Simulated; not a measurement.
Method: DFT PBE, scalar-relativistic, plane waves, PAW. All cells share a 420 eV cutoff and Γ-centred k meshes spaced at most about 0.3 Å⁻¹ (about 0.25 or finer for metals, 2π included). Spin is collinear in cells that carry moments; the others ran without spin or lost their moments.

Temperature and zero-point effects are left out.

Problem. Order these relaxed structures of ScWSe2O2 by energy, lowest first, with the energy over the lowest of them.
A. (no moments) Space group Pmm2 (No. 25), orthorhombic, a = 2.937 Å, b = 3.020 Å, c = 10.400 Å. Sc has 4 O at 2.13 Å, 2 Se at 2.86 Å, 4 Sc at 2.94–3.02 Å and 1 Se at 3.17 Å; W is surrounded by 4 O at 2.17 Å, 2 Se at 2.50 Å, 1 Se at 2.81 Å and 4 W at 2.94–3.02 Å; around Se on its first site lie 2 W at 2.50 Å, 2 O at 2.92 Å, 4 Se at 2.94–3.02 Å and 1 Sc at 3.17 Å; O on its first site has 4 Sc at 2.13 Å, 4 O at 2.94–3.02 Å and 2 Se at 3.12 Å; 2 more sites not described.
B. (parallel moments up to 0.5 μB) Space group P3m1 (No. 156), trigonal, a = 3.266 Å, c = 16.952 Å. Sc has 6 O at 2.15 Å; around W lie 6 Se at 2.54 Å; around Se on its first site lie 3 W at 2.54 Å; O on its first site is surrounded by 1 O at 2.07 Å and 3 Sc at 2.15 Å; 2 more sites not described.
C. (no moments) Space group Fmm2 (No. 42), orthorhombic, a = 7.337 Å, b = 7.622 Å, c = 8.563 Å. Sc is surrounded by 2 O at 2.05 Å, 2 Se at 2.72 Å, 2 Se at 3.02 Å and 1 W at 3.30 Å; W has 2 O at 1.81 Å, 2 Se at 2.38 Å and 1 Sc at 3.30 Å; Se has 1 W at 2.38 Å, 1 Sc at 2.72 Å and 1 Sc at 3.02 Å; around O lie 1 W at 1.81 Å and 1 Sc at 2.05 Å.

Solution. C (0 meV/atom), B (105 meV/atom), A (228 meV/atom). Counting O or Se atoms around Sc and W (for each partner element, those within 1.25 times its shortest distance or 1.15 times the sum of covalent radii, where it is the nearest in units of that sum or under 1.3): C has Sc 6, W 4; B has Sc 6, W 6; A has Sc 7, W 7. All come from invented guesses.

No dispersion correction is applied, so the spacing and binding between layers, chains or molecules are poorly described (P3m1), and this can change margins and order among such cells. Spin–orbit coupling, which can matter for W, is left out. In Fmm2, Pmm2 an odd number of electrons in the primitive cell allows no gap without spin; a larger cell or a magnetic state could open one. A magnetic state wasn't ruled out in cells without spin, among them Fmm2, Pmm2. The magnetic state reached may not be the lowest. Cells relaxed within their symmetry can be saddle points. Some structure types and database cells were kept out of the candidates from the start, so a known form may be missing.
